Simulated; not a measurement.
An input:

```yaml
crystal:
  lattice:
    - [-1.5434491523, 1.5434491523, 1.5434491523]
    - [1.5434491523, -1.5434491523, 1.5434491523]
    - [1.5434491523, 1.5434491523, -1.5434491523]
  atoms:
    - { symbol: Rh, position: [0.0, 0.0, 0.0] }
hamiltonian:
  xc: revpbe
  pseudopotentials:
    kind: paw
    paw:
      Rh: "pseudopotentials/Rh.paw"
basis:
  ecutwfc: 420
  fft_grid_basis: typed
kpoints:
  mp_grid: { grid: [16, 16, 16], shift: [0, 0, 0] }
magnetization:
  spin_polarized: false
scf:
  occupations: { method: fermi_dirac, width: 0.1 }
  lower_state_search: "off"
output:
  stress: true
  write_density: true
  write_potential: true
  elf: true
  volumetric_format: npy
```

and its output:

```
Engine: dft, aarch64-unknown-linux-gnu
Pseudopotentials: kind: paw
Pseudopotential: Rh, paw, valence charge 17, recommended cutoff 420 eV (normal) 
Functional definition: revPBE
  parameter kappa = 1.245
  parameter beta = 0.06672455060314922
  exchange = pbe_x(kappa = kappa, mu = beta*pi^2/3)
  correlation = pbe_c(beta = beta)
Crystal: 1 atoms, lattice volume = 14.707 Å³
Basis set: ecut = 420 eV, 321 PW (Γ)
Bands: 13, of which v1, the nominal top of the filled ones, is band 9 counted from 1 (8 counted from 0)
Symmetry: 48 space group operations
Space group: Im-3m (ITA 229), of the structure as read, at distance tolerance 2.5e-5 Å
k-points: 145 of 4096
Non-local potential: Rh, projectors of the file, l = 0: 3, l = 1: 2, l = 2: 2, l = 3: 1
PAW form: soft (Blöchl's): semilocal exchange-correlation on the pseudo side does not see the compensation charge
PAW frozen core: Rh, regenerated for the run's functional, and the local potential with it (the file was generated under x = pbe(κ = 0.804, μ = 0.2195149727645171), c = pbe(β = 0.06672455060314922))
PAW one-centre angular grid: Rh, 590 points (default); XC on 64 Gauss nodes
Initial density: superposition of atomic densities (neutral atoms: chi_scale 0, normalization atom), corrected by the library's trained network
Initial wavefunctions: pseudopotential atomic-orbital guess
Functional: x = revpbe(κ = 1.245, μ = 0.2195149727645171), c = pbe(β = 0.06672455060314922)
SCF iter   1: F=—  HF=-6407.911689 eV  |F-HF|=—  |Δ(HF+E_count)|=         —  Δρ=6.77e-3  dr2=2.24e-3  ethr=1.77e-3  ⟨swp⟩=5.0  Hψ=10336  notcnv=0
SCF iter   2: F=—  HF=-6407.911434 eV  |F-HF|=—  |Δ(HF+E_count)|=   2.55e-4  Δρ=3.35e-3  dr2=4.21e-4  ethr=1.32e-5  ⟨swp⟩=2.4  Hψ=4005  notcnv=0
SCF iter   3: F=—  HF=-6407.911384 eV  |F-HF|=—  |Δ(HF+E_count)|=   5.01e-5  Δρ=1.65e-3  dr2=6.46e-5  ethr=2.48e-6  ⟨swp⟩=2.6  Hψ=2899  notcnv=0
SCF iter   4: F=—  HF=-6407.911397 eV  |F-HF|=—  |Δ(HF+E_count)|=   1.31e-5  Δρ=4.52e-4  dr2=5.29e-6  ethr=3.80e-7  ⟨swp⟩=2.2  Hψ=2801  notcnv=0
SCF iter   5: F=—  HF=-6407.911400 eV  |F-HF|=—  |Δ(HF+E_count)|=   2.34e-6  Δρ=6.16e-5  dr2=1.07e-7  ethr=3.11e-8  ⟨swp⟩=2.4  Hψ=2711  notcnv=0
SCF iter   6: F=-6407.911400 eV  HF=-6407.911400 eV  |F-HF|=2.89e-10  |Δ(HF+E_count)|=   7.41e-8  Δρ=4.25e-6  dr2=5.01e-10  ethr=5.88e-10  ⟨swp⟩=7.8  Hψ=11258  notcnv=0
SCF 1 converged in 6 iterations: F = -6407.911400 eV  dr2 = 5.01e-10
SCF converged after 6 iterations
Free energy (F): -6407.911400 eV
Harris-Foulkes:  -6407.911400 eV  (|F-HF|=2.89e-10)
Internal energy: -6407.832461 eV  (E = F + TS)
E sigma→0 (E₀):  -6407.871930 eV
Entropy (-TS):   -0.078938 eV (-78.938 meV/atom)
Fermi energy:    20.438245 eV
--- Per-component energies (eV) ---
  E_band       = -109.564745
  E_kinetic    = 572.490617
  E_local      = -1648.528752  (includes V_loc(G=0)·N_el)
  E_nonlocal   = 355.203873
  E_hartree    = 580.072680
  E_xc         = -221.341526
  E_vxc        = -277.534169  (∫ρ·V_xc dr)
  E_paw        = -3592.600621  (= ΣΔE_a)
  E_vpaw       = -271.342307  (= ΣTr[D̂ρ^β])
  E_aug_tail   = 0.000874  (compensation charges beyond the density's cutoff)
  E_ewald      = -2453.054744
  E_core_change = -0.074863  (= ΣΔE_core)
  E_smearing   = -0.078938  (= −TS)
  E_closure    = -0.000000  (closes the sum)
  Σ components = -6407.911400   (vs F -6407.911400, Δ=0.00e0)
--- Stress (GPa, compression-positive) ---
       -0.046676      -0.000000      -0.000000
        0.000000      -0.046676      -0.000000
       -0.000000       0.000000      -0.046676
  P = ⅓ Tr σ = -0.0467 GPa (-0.467 kbar)
--- Band table (eV; the first three rows and the last of 145) ---
  k-point 0: bands = ["-57.9440", "-25.4972", "-25.4972", "-25.4972", "13.1493", "17.7548", "17.7548", "17.7548", "20.0163", "20.0163", "38.6265", "38.6265", "38.6265"]
  k-point 1: bands = ["-57.9405", "-25.5204", "-25.5050", "-25.4972", "13.3056", "17.6939", "17.7545", "17.8766", "19.9411", "20.0207", "38.6688", "38.6819", "38.8404"]
  k-point 2: bands = ["-57.9305", "-25.5863", "-25.5271", "-25.4970", "13.7506", "17.5245", "17.7462", "18.2338", "19.7735", "20.0362", "38.5872", "38.7162", "39.4586"]
  k-point 144: bands = ["-57.7829", "-25.9271", "-25.9271", "-25.9271", "15.0509", "15.0509", "21.4444", "21.4444", "21.4444", "29.7059", "29.7059", "29.7059", "38.8186"]
```

Launched by

```sh
dft run input.yaml --threads 2 --pin off --max-ram 5120MiB --backend cpu --events-out ev --progress --plain --runs-dir out
```

On 2 threads of Arm Neoverse V2 (shared host) this took about 1.1 s of wall time and 1.9 s of CPU time.
